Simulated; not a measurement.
CoO, 2 atoms in the cell. It takes space group P-6m2 (No. 187, hexagonal). Conventional cell: a = 2.828 Å, b = 2.828 Å, c = 2.722 Å, α = 90.00°, β = 90.00°, γ = 120.00°. Co (site symmetry -6m2) is surrounded by 6 O at 2.13 Å. O (site symmetry -6m2) has 6 Co at 2.13 Å as nearest neighbours. The cell was built by a generator and needn't be a form met in nature.

- Program: an electronic-structure code
- Task: band structure
- Functional: r2SCAN
- Potentials or basis: built-in PAW
- Cutoff: 500 eV (not typed: the program's choice for these potentials)
- k mesh: 11 × 11 × 10
- Occupations: fermi-dirac, width 0.05 eV
- Spin: collinear spin, ferromagnetic start
- Starting moments: [2.0, 0.0] μB
- Path: [["G", "M", "K", "G", "A", "L", "H", "A"], ["L", "M"], ["K", "H"]]
- Points for each segment of the path: 14

Potentials or basis: built-in PAW.

Run with:

```bash
$ dft run input.yaml --threads 2 --pin off --max-ram 5632MiB --backend cpu --events-out ev --progress --plain --runs-dir out
```

Hardware: 2 threads of Arm Neoverse V1 (shared host).

Question: Estimate the wall time of this run.

Answer: Run time: 3.2 min on 2 threads of Arm Neoverse V1, with other jobs on the host, peak memory 1.2 GiB. Counts: scf iterations 27, plane waves 465, k points 216, bands 18.
